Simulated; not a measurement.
Theory: DFT PBE, scalar-relativistic, plane waves, PAW. Cutoff 420 eV, Γ-centred meshes of about 0.25 Å⁻¹ or finer for metals and 0.3 Å⁻¹ for insulators (2π included), Gaussian smearing. No spin polarisation.

All energies are static (0 K, no zero-point motion).

Two relaxed structures of Zr2ScF3:

1.

```
CELL_PARAMETERS angstrom
5.58078 0.00000 0.00000
-2.79039 4.83309 0.00000
0.00000 0.00000 8.05975
ATOMIC_POSITIONS crystal
Zr 0.00000 0.00000 0.19788
Zr 0.34377 0.00000 0.48852
Zr 0.00000 0.34377 0.48852
Zr 0.65623 0.65623 0.48852
Sc 0.66667 0.33333 0.16722
Sc 0.33333 0.66667 0.16722
F 0.00000 0.34096 0.02128
F 0.34096 0.00000 0.02128
F 0.65904 0.65904 0.02128
F 0.00000 0.68075 0.65276
F 0.68075 0.00000 0.65276
F 0.31925 0.31925 0.65276
```

2.

```
CELL_PARAMETERS angstrom
-1.55790 1.55790 10.29494
1.55790 -1.55790 10.29494
1.55790 1.55790 -10.29494
ATOMIC_POSITIONS crystal
Zr 0.30106 0.30106 0.00000
Zr 0.69894 0.69894 0.00000
Sc 0.00000 0.00000 0.00000
F 0.50000 0.50000 0.00000
F 0.90326 0.90326 0.00000
F 0.09674 0.09674 0.00000
```

**Question.** Which would you expect to be lower, and how large is the difference?

**Answer.** Cell 1 is lower, by 213 meV/atom. Cell 1 has space group P31m (No. 157), 18.1 Å³/atom and a gap of 0.28 eV on its mesh; cell 2 has space group I4/mmm (No. 139), 16.7 Å³/atom and no gap. Counting F atoms around Sc and Zr (those within 1.25 times the shortest such distance or 1.15 times the sum of covalent radii; a plus sign parts nearer from farther groups; the shortest distance is added where it is long for a bond), cell 1 has Zr 3, Sc 3 and cell 2 has Zr 4 from 3.0 Å, Sc 2+4. In cell 1, Zr on a site of symmetry 3m has 3 F at 2.38 Å, 3 Zr at 3.03 Å and 6 Sc at 3.23 Å; Sc is surrounded by 3 F at 2.18 Å, 6 Zr at 3.17–3.23 Å and 3 Sc at 3.22 Å; F on its first site has 2 Sc at 2.18 Å and 1 Zr at 2.38 Å; 2 more sites not described. In cell 2, around Zr lie 8 Zr at 3.05–3.12 Å and 4 F at 3.05 Å; around Sc lie 2 F at 1.99 Å, 4 F at 2.20 Å and 4 Sc at 3.12 Å; around F on a site of symmetry 4/mmm lie 4 Sc at 2.20 Å; 1 more site not described. Both come from trial cells of a structure search.

Weakly bound directions are ill-defined at this level, which has no dispersion term (P31m), and this can change margins and order among such cells. Kohn–Sham gaps at this level usually fall short of measured ones. Trial moments fell under 0.15 μB along the way in I4/mmm; another start might hold them. Small gaps are read on the mesh alone, and bands can cross between its points. With atoms moved at random, cell 1 came back. Cell 2 had no clear such test and can be a saddle point.

Wall-clock times, where recorded: PBE single point (6 atoms), 27 s on one thread; PBE cell relaxation (2 runs, 6 to 12 atoms), 4.2 to 8.5 min each on one thread; PBE phonon run, 18 min on 3 threads. They ran on Intel Xeon 6975P-C (Granite Rapids). Launch command of the longest: `dft run input.yaml --threads 3 --pin off --max-ram 7680MiB --backend cpu --events-out ev --progress --plain --runs-dir out`. The times give a sense of scale, and aren't a controlled comparison. The hosts were shared with other jobs. The program was a development build.
